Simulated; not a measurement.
Suppose Ba₃As₂ takes space group R-3c (No. 167), with Ba on 18e; As on 12c. The guess for Ba₃As₂ was made by a generator: species swapped into a database cell of In2S3, with As on the In sites and Ba on the S sites.

Theory: DFT PBE, scalar-relativistic, plane waves, PAW. Cutoff 420 eV, Γ-centred mesh, Gaussian smearing, no spin polarisation.

Energies over the elements count from the elements' standard structures at the same level, with no fitted energy shifts.

Q: Predict the relaxed structure.

A:

Space group R-3c:H (No. 167). a = 8.356 Å, b = 8.356 Å, c = 21.968 Å, α = 90.00°, β = 90.00°, γ = 120.00°
```json
{"atom": "Ba", "site": "18e", "symmetry": ".2", "x": "0.6271", "y": "0.6667", "z": "0.4167"}
{"atom": "As", "site": "12c", "symmetry": "3.", "x": "0.6667", "y": "0.3333", "z": "0.1878"}
```

It has the anti-corundum type. Around Ba lie 4 As at 3.26–3.36 Å; As has 6 Ba at 3.26–3.36 Å. Another local minimum with the same sites may exist.

Q: Where does its energy lie, and is it a metal?

A: The formation energy is −1.078 eV/atom. The gap on the 6×6×6 mesh of the 10-atom cell is 0.69 eV. Whether it is stable depends on the other phases of the system, which aren't compared here.

The last run used Gaussian smearing of 0.02 eV. Kohn–Sham gaps at this level usually fall short of measured ones. The reference form of As is held partly by dispersion forces, which this level lacks. A later test with randomly moved atoms came back to the same energy, though modes that don't fit the test's cell weren't probed.

Cost: of two of the runs behind this (PBE cell relaxation; inputs of 10 atoms), the shorter needed 79 s of wall time and the longer 5.4 min, on one thread of Intel Xeon Platinum 8259CL (Skylake/Cascade Lake). Launch command: `dft run input.yaml --threads 1 --pin off --max-ram 2560MiB --backend cpu --events-out ev --progress --plain --runs-dir out`. The hosts were shared with other jobs. The program was a development build.
